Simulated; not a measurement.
TlCl: levels with and without spin–orbit coupling

```xyz
2
Lattice="0.0000 3.2655 3.2655 3.2655 0.0000 3.2655 3.2655 3.2655 0.0000" Properties=species:S:1:pos:R:3 pbc="T T T"
Tl    0.0000    0.0000    0.0000
Cl    3.2655    3.2655    3.2655
```

Atom numbers follow the list: Tl1, Cl2.

The cell was built from the rocksalt type and relaxed in the same program, and has space group Fm-3m; it needn't be a known or the stable phase.

All numbers are computed: DFT, PBE, all-electron LAPW, scalar-relativistic; DFT, PBE, all-electron LAPW, Dirac equation with spin-orbit coupling.

The runs use a Γ-centred 12×12×12 k mesh, Fermi–Dirac smearing of 0.05 eV, basis error target 1 meV/atom, no spin polarisation.

Levels between -6 and 4 eV, each run counted from its own valence-band top. Scalar levels are listed once for both spins; with the coupling every spinor state is counted. Levels near the edges of the range can cross them.

(1) At Γ (0.000, 0.000, 0.000) the scalar-relativistic levels are -3.91, -1.62 (×3). What are they with spin–orbit coupling?

(2) At L (0.500, 0.500, 0.500) the scalar-relativistic levels are -4.76, -1.48 (×2), 0.00, 2.56. What are they with spin–orbit coupling?

(3) At U (0.625, 0.250, 0.625) the scalar-relativistic levels are -4.03, -2.54, -1.83, -1.21. What are they with spin–orbit coupling?

(4) Without the coupling the gap is 2.56 eV, direct at L (0.5, 0.5, 0.5). And with it?

Answers

(1) -3.89 (×2), -1.75 (×2), -1.58 (×4).

(2) -4.74 (×2), -1.52 (×2), -1.46 (×2), 0.00 (×2), 2.33 (×2).

(3) -4.01 (×2), -2.57 (×2), -1.85 (×2), -1.22 (×2), 3.97 (×2).

(4) 2.33 eV, direct at L (0.5, 0.5, 0.5).

Of two timed runs behind this (inputs of 2 atoms), the shorter took 23 s of wall time and the longer 2 min, on one thread of Arm Neoverse V1 (where recorded). Launch command: `dft run input.yaml --threads 1 --pin off --max-ram 2048MiB --backend cpu --events-out ev --progress --plain --runs-dir out`. Some hosts were shared, so the times are rough. The program was a development build.
